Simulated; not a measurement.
This guess for Na2Nb2O is about to be relaxed.

```
CELL_PARAMETERS angstrom
3.61156 0.00000 0.00000
0.00000 3.61156 0.00000
0.00000 0.00000 7.78053
ATOMIC_POSITIONS crystal
Na 0.00000 0.00000 0.00000
Na 0.50000 0.50000 0.50000
Nb 0.50000 0.50000 0.75043
Nb 0.50000 0.50000 0.24957
O 0.50000 0.50000 0.00000
```

Level of theory: DFT PBE, scalar-relativistic, plane waves, PAW. Cutoff 420 eV, Gaussian smearing, Γ-centred meshes. Cell and atoms relax first on a coarse mesh and then on a finer one. In between, the cell is made exact in the group found at 0.06 Å. In metals the finer mesh still leaves noise of several meV/atom or more. The steps can't lower the symmetry of their start. No spin polarisation.

A guess keeps its type if space group and coordination stay and the shape of the cell changes little (axis ratios within about 15 %, angles within 6°); the volume may change.

**Question.** Does this structure survive the relaxation?

**Answer.** It doesn't keep its type. The symmetry stays P4/mmm (No. 123). The volume per atom shrinks by 5.7 %, from 20.3 to 19.1 Å³. The shortest distance goes from 1.94 Å (Nb–O) to 2.06 Å (Nb–O). The ratio c/a of the conventional cell changes by a factor of 1.65. Counting neighbours within 15 % of an atom's shortest distance, the start has Na 2/4, Nb 2, O 2 and the end Na 4/6, Nb 1, O 6. In detail, at the end Na on its first site is surrounded by 4 O at 2.12 Å, 8 Nb at 2.96 Å and 4 Na at 3.00 Å; Nb has 1 O at 2.06 Å, 4 Na at 2.96 Å, 4 Nb at 3.00 Å and 1 Na at 3.26 Å; around O lie 2 Nb at 2.06 Å and 4 Na at 2.12 Å; 1 more site not described.

```cif
data_structure
_symmetry_space_group_name_H-M 'P4/mmm'
_symmetry_Int_Tables_number 123
_cell_length_a 2.9988
_cell_length_b 2.9988
_cell_length_c 10.6449
_cell_angle_alpha 90.000
_cell_angle_beta 90.000
_cell_angle_gamma 90.000
_cell_volume 95.73
loop_
_atom_site_label
_atom_site_type_symbol
_atom_site_symmetry_multiplicity
_atom_site_Wyckoff_symbol
_atom_site_fract_x
_atom_site_fract_y
_atom_site_fract_z
_atom_site_occupancy
Na1 Na 1 a 0.00000 0.00000 0.00000 1
Na2 Na 1 d 0.50000 0.50000 0.50000 1
Nb1 Nb 2 h 0.50000 0.50000 0.80609 1
O1 O 1 c 0.50000 0.50000 0.00000 1
```

The last run used a 12×12×4 mesh (in the run's order of axes) for its 5-atom cell and Gaussian smearing of 0.10 eV. The cell is a metal run without spin; a magnetic state may lie lower. Symmetry constrained the relaxation, so the result can be a saddle point. Another cell of Na2Nb2O relaxed alike, in P-3m1, lies 133 meV/atom lower, so this cell isn't the stable form at this level.

In counts of neighbours, a slash parts the counts of unlike sites.

Wall time of the runs with 5 atoms in the input, where recorded: PBE single point (2 runs), 7.8 to 27 s each; PBE cell relaxation (3 runs), 1.7 to 2.5 min each. They ran on one thread of Intel Xeon at 2.5 GHz (Skylake/Cascade Lake). Launch command: `dft run input.yaml --threads 1 --pin off --max-ram 2560MiB --backend cpu --events-out ev --progress --plain --runs-dir out`. The times give a sense of scale, and aren't a controlled comparison. The hosts were shared, and the program was a development build.
